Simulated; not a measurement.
This run works on a generated trial structure, not on a known crystal.

Input and command of a plane-wave DFT calculation:

```yaml
crystal:
  lattice:
    - [2.80536907, 0.0, 0.0]
    - [0.0, 2.80536907, 0.0]
    - [0.0, 0.0, 7.93478198]
  atoms:
    - { symbol: Co, position: [0.5, 0.5, 0.0], spin: 3.0 }
    - { symbol: W, position: [0.0, 0.0, 0.75] }
    - { symbol: W, position: [0.0, 0.0, 0.25] }
    - { symbol: W, position: [0.5, 0.5, 0.5] }
basis:
  ecutwfc: 420
kpoints:
  mp_grid: { grid: [6, 6, 2] }
hamiltonian:
  xc: pbe
scf:
  occupations: { method: gaussian, width: 0.1 }
  lower_state_search: "off"
output:
  forces: true
  stress: true
  eigenvalues: true
  populations: true
magnetization:
  spin_polarized: true
relax:
  adjacent_minimum: "off"
  f_tol: 0.04
  max_steps: 70
  cell: { stress_tol: 0.4 }
```

```bash
dft run input.yaml --threads 1 --pin off --max-ram 2560MiB --backend cpu --events-out ev --progress --plain --runs-dir out
```

Processor: Intel(R) Xeon(R) Processor @ 2.50GHz (Skylake/Cascade Lake), 1 thread, on a host shared with other jobs.

Q: How long does it run, and how much memory does it take?

A: About 2.5 min, peak memory 0.42 GiB. It solves 38 bands at 20 k points (after reduction by symmetry) with about 1159 plane waves (on the last cell), in 103 SCF iterations over 7 ionic steps.
